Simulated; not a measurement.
The calculation used DFT PBE, scalar-relativistic, plane waves, PAW. Settings: cutoff 420 eV, Γ-centred meshes spaced at most about 0.3 Å⁻¹, and about 0.25 Å⁻¹ or finer for metals (2π included), Gaussian smearing. No spin polarisation in the final relaxations.

These are static total energies at zero pressure.

Two relaxed structures of BeAu:

A.

```cif
data_structure
_symmetry_space_group_name_H-M 'F-43m'
_symmetry_Int_Tables_number 216
_cell_length_a 5.2088
_cell_length_b 5.2088
_cell_length_c 5.2088
_cell_angle_alpha 90.000
_cell_angle_beta 90.000
_cell_angle_gamma 90.000
_cell_volume 141.32
loop_
_atom_site_label
_atom_site_type_symbol
_atom_site_symmetry_multiplicity
_atom_site_Wyckoff_symbol
_atom_site_fract_x
_atom_site_fract_y
_atom_site_fract_z
_atom_site_occupancy
Be1 Be 4 a 0.00000 0.00000 0.00000 1
Au1 Au 4 d 0.25000 0.25000 0.75000 1
```

B.

```cif
data_structure
_symmetry_space_group_name_H-M 'P4_2/mmc'
_symmetry_Int_Tables_number 131
_cell_length_a 2.7450
_cell_length_b 2.7450
_cell_length_c 8.0049
_cell_angle_alpha 90.000
_cell_angle_beta 90.000
_cell_angle_gamma 90.000
_cell_volume 60.32
loop_
_atom_site_label
_atom_site_type_symbol
_atom_site_symmetry_multiplicity
_atom_site_Wyckoff_symbol
_atom_site_fract_x
_atom_site_fract_y
_atom_site_fract_z
_atom_site_occupancy
Be1 Be 2 e 0.00000 0.00000 0.75000 1
Au1 Au 2 c 0.50000 0.00000 0.50000 1
```

Question: Which form is favoured at zero pressure, and by what margin per atom?

Answer: B is lower, by 25 meV/atom. A has the zinc blende type, space group F-43m (No. 216), 17.7 Å³/atom and no gap on its mesh; B has space group P4_2/mmc (No. 131), 15.1 Å³/atom and no gap. Counting all near atoms (those within 1.25 times the shortest distance at each site; a plus sign parts nearer from farther groups), A has Be 4, Au 4 and B has Be 4+4, Au 4+4. The denser one is the lower, and pressure would at first widen the difference. Even the lower one lies +0.27 eV/atom against the reference forms of the elements (uncorrected), so neither is stable at this level. In A, Be has 4 Au at 2.26 Å; Au has 4 Be at 2.26 Å. In B, Be is surrounded by 4 Au at 2.43 Å and 4 Be at 2.75 Å; around Au lie 4 Be at 2.43 Å and 4 Au at 2.75 Å. Both come from invented guesses. A third cell relaxed alike, in P-6m2, lies 0.32 eV/atom below the lower of the two. The part of the Crystallography Open Database at hand lists BeAu in space group No. 198, which no cell shown has.

These runs have no spin–orbit coupling, which can matter for Au. Cells relaxed within their symmetry can be saddle points.

Run times: 3 of the runs behind this (PBE cell relaxation; inputs of 2 to 4 atoms) needed 17 s to 1.7 min of wall time each, on one thread of Arm Neoverse V2. Launch command: `dft run input.yaml --threads 1 --pin off --max-ram 2560MiB --backend cpu --events-out ev --progress --plain --runs-dir out`. The hosts were shared, and the program was a development build.
